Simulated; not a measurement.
Theory: DFT PBE, scalar-relativistic, plane waves, PAW. All cells share a 420 eV cutoff and Γ-centred k meshes spaced at most about 0.3 Å⁻¹ (about 0.25 or finer for metals, 2π included). No spin polarisation.

All energies are static (0 K, no zero-point motion).

Problem. Order these relaxed structures of Lu₂SiF₃ by energy, lowest first, with the energy over the lowest of them.
1.

```
Lu Si F
1.0
     7.22614    0.00000    0.00000
    -3.61307    6.25802    0.00000
     0.00000    0.00000    3.31706
Lu Si F
2 1 3
Cartesian
  0.0000 4.1720 1.6585
  3.6131 2.0860 1.6585
  0.0000 0.0000 0.0000
  3.6131 0.0000 1.6585
  -1.8065 3.1290 1.6585
  1.8065 3.1290 1.6585
```

2.

```
Lu Si F
1.0
    -2.63694    2.63694    4.56633
     2.63694   -2.63694    4.56633
     2.63694    2.63694   -4.56633
Lu Si F
2 1 3
Direct
  0.50000 0.00000 0.50000
  0.00000 0.50000 0.50000
  0.00000 0.00000 0.00000
  0.21194 0.21194 0.00000
  0.78806 0.78806 0.00000
  0.50000 0.50000 0.00000
```

Solution. 1 (0 meV/atom), 2 (459 meV/atom). Forms: cell 1 P6/mmm; cell 2 I4/mmm. Both come from invented guesses. The lowest form computed isn't among them: it has space group P6/mmm (No. 191), 15.2 Å³/atom and lies 0.38 eV/atom below the best shown.

In P6/mmm, I4/mmm an odd number of electrons in the primitive cell allows no gap without spin; a larger cell or a magnetic state could open one. Cells relaxed within their symmetry can be saddle points. Some candidate types were left out of the draw beforehand, so a known form may be missing.
